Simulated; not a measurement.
## AcN (WC-type structure)

Level of theory: DFT, PBEsol, scalar-relativistic, no spin polarisation; plane waves to 600 eV with PAW datasets, 10×10×10 k-mesh, Gaussian smearing of 0.05 eV. The datasets are the program's generated set soft_2.

```
CELL_PARAMETERS angstrom
3.65516 0.00000 0.00000
-1.82758 3.16546 0.00000
0.00000 0.00000 3.33379
ATOMIC_POSITIONS crystal
Ac 0.00000 0.00000 0.00000
N 0.66667 0.33333 0.50000
```

The structure was built from a prototype; whether the compound forms in it isn't claimed.

```yaml
Space_group: P-6m2 (No. 187)
Volume: 19.29 Å³/atom
Band_gap: zero (metallic)
f_electrons_orthogonalised_atomic_orbitals: Ac 0.66
Formation_energy_from_the_elements_0_K_uncorrected: -0.94 eV/atom
Bulk_modulus_Birch–Murnaghan: 105 GPa
Pressure_derivative_B0′: 4.1
```

Problem. What does PBEsol give for the density of states at the Fermi level?

Solution. 0.08 states/(eV·atom) (so small a value isn't resolved on this mesh).

Formal charges Ac³⁺, N³⁻ balance and leave closed shells on every ion, yet the run finds no gap: the anions' valence bands overlap the cations' empty bands by 0.3 eV on the mesh. Semilocal functionals make gaps too small, by up to about 1 eV in such compounds, so the real crystal may have a narrow gap or be a semimetal.

Scalar-relativistic only: spin–orbit splittings of the heavy atoms' levels are missing.

Wall times with 2 atoms in the input, where recorded: PBEsol fixed-volume relaxation (4 runs), 10 to 12 s each; PBEsol single point, 12 s. They ran on 4 threads of Arm Neoverse V2. The times give a sense of scale, and aren't a controlled comparison. The hosts were shared, so the times are rough. The program was a development build.
